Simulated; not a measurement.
The calculation used DFT PBE, scalar-relativistic, plane waves, PAW. All cells share a 420 eV cutoff and Γ-centred k meshes spaced at most about 0.3 Å⁻¹ (about 0.25 or finer for metals, 2π included). No spin polarisation.

All energies are static (0 K, no zero-point motion).

**Question.** Order these relaxed structures of CsNa4Mg3 by energy, lowest first, with the energy over the lowest of them.
A.

```
CELL_PARAMETERS angstrom
4.48143 0.00000 0.00000
2.19462 5.46134 0.00000
2.20493 1.62127 12.99662
ATOMIC_POSITIONS crystal
Cs 0.50000 0.00000 0.00000
Na 0.70043 0.35605 0.23917
Na 0.03694 0.24766 0.67724
Na 0.29957 0.64395 0.76083
Na 0.96306 0.75234 0.32276
Mg 0.22306 0.12568 0.42811
Mg 0.50000 0.50000 0.50000
Mg 0.77694 0.87432 0.57189
```

B.

```
CELL_PARAMETERS angstrom
3.66138 2.11390 6.27892
-3.66138 2.11390 6.27892
0.00000 -4.22779 6.27892
ATOMIC_POSITIONS crystal
Cs 0.50000 0.50000 0.50000
Na 0.00000 0.00000 0.50000
Na 0.50000 0.00000 0.00000
Na 0.00000 0.50000 0.00000
Na 0.00000 0.00000 0.00000
Mg 0.50000 0.50000 0.00000
Mg 0.00000 0.50000 0.50000
Mg 0.50000 0.00000 0.50000
```

C.

```
CELL_PARAMETERS angstrom
3.47262 0.00000 0.00000
0.00000 5.56785 0.00000
0.00000 0.00000 15.05277
ATOMIC_POSITIONS crystal
Cs 0.50000 0.50000 0.50000
Na 0.50000 0.00000 0.10616
Na 0.50000 0.00000 0.89384
Na 0.50000 0.50000 0.22649
Na 0.50000 0.50000 0.77351
Mg 0.00000 0.50000 0.00000
Mg 0.00000 0.00000 0.31249
Mg 0.00000 0.00000 0.68751
```

**Answer.** A (0 meV/atom), C (58 meV/atom), B (115 meV/atom). Forms: A P-1; C Pmmm; B R-3m. Counting all near atoms (those within 1.25 times the shortest distance at each site; a plus sign parts nearer from farther groups; a slash parts the counts of unlike sites): A has Cs 12, Na 6/9, Mg 11/12; C has Cs 2+10, Na 11, Mg 8+4/14; B has Cs 12, Na 12, Mg 12. Origin: A, invented, then shaken at random and relaxed again; B and C, invented. Even the lowest of the cells shown lies +0.10 eV/atom against the elements.

Cells relaxed within their symmetry can be saddle points. Some candidate types were left out of the draw beforehand, so a known form may be missing.
